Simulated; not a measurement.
Trial structure of Al₂P, not yet relaxed:

```cif
data_structure
_symmetry_space_group_name_H-M 'P-1'
_symmetry_Int_Tables_number 2
_cell_length_a 3.6309
_cell_length_b 4.3614
_cell_length_c 5.4302
_cell_angle_alpha 70.408
_cell_angle_beta 78.951
_cell_angle_gamma 86.466
_cell_volume 79.51
loop_
_atom_site_label
_atom_site_type_symbol
_atom_site_symmetry_multiplicity
_atom_site_Wyckoff_symbol
_atom_site_fract_x
_atom_site_fract_y
_atom_site_fract_z
_atom_site_occupancy
Al1 Al 2 i 0.28051 0.28177 0.81850 1
Al2 Al 2 i 0.79353 0.52227 0.67176 1
P1 P 2 i 0.87163 0.98032 0.75437 1
```

Level of theory: DFT PBE, scalar-relativistic, plane waves, PAW. Cutoff 420 eV; k points 6×4×4 on the computed 6-atom cell (Γ-centred); Gaussian smearing, width 0.10 eV; no spin polarisation.

Formation energies are uncorrected and refer to the elements' standard structures at the same level. The references include black phosphorus.

Problem. What does a single point on this coarse mesh give?

Solution. The pressure is 69.3 GPa (the mean over three directions, positive in compression), the largest force is 5.21 eV/Å, and the energy is +1.47 eV/atom against the elements. The shortest distance is 2.08 Å.

Problem. How much does it gain on relaxing, and where does it end?

Solution. Relaxing gains about 1.6 eV/atom (the start's value is from the coarse mesh, so the gain is rough) in 40 ionic steps and ends at −0.15 eV/atom on the finer mesh. The symmetry stays P-1 (No. 2). The volume per atom grows by 40.9 %, from 13.3 to 18.7 Å³. The shortest distance goes from 2.08 Å (Al–Al) to 2.40 Å (Al–P). Conventional cell: a = 3.972 Å, b = 5.719 Å, c = 5.863 Å, α = 62.5°, β = 88.7°, γ = 73.1°. Around Al on its first site lie 2 P at 2.43–2.50 Å and 2 Al at 2.67–2.75 Å; Al on its second site is surrounded by 3 P at 2.40–2.55 Å and 1 Al at 2.67 Å; P is surrounded by 5 Al at 2.40–2.55 Å.

The last run used a 10×8×8 mesh (in the run's order of axes) for its 6-atom cell and Gaussian smearing of 0.10 eV. The reference form of P is held partly by dispersion forces, which this level lacks. The relaxation can't lower the symmetry of the start. Symmetry constrained the relaxation, so the result can be a saddle point.

Wall times with 6 atoms in the input, where recorded: PBE single point, 3.8 s; PBE cell relaxation (2 runs), 2.6 to 3 min each. They ran on one thread of Arm Neoverse V2. Launch command: `dft run input.yaml --threads 1 --pin off --max-ram 2560MiB --backend cpu --events-out ev --progress --plain --runs-dir out`. This isn't a like-for-like benchmark. The hosts were shared, and the program was a development build.
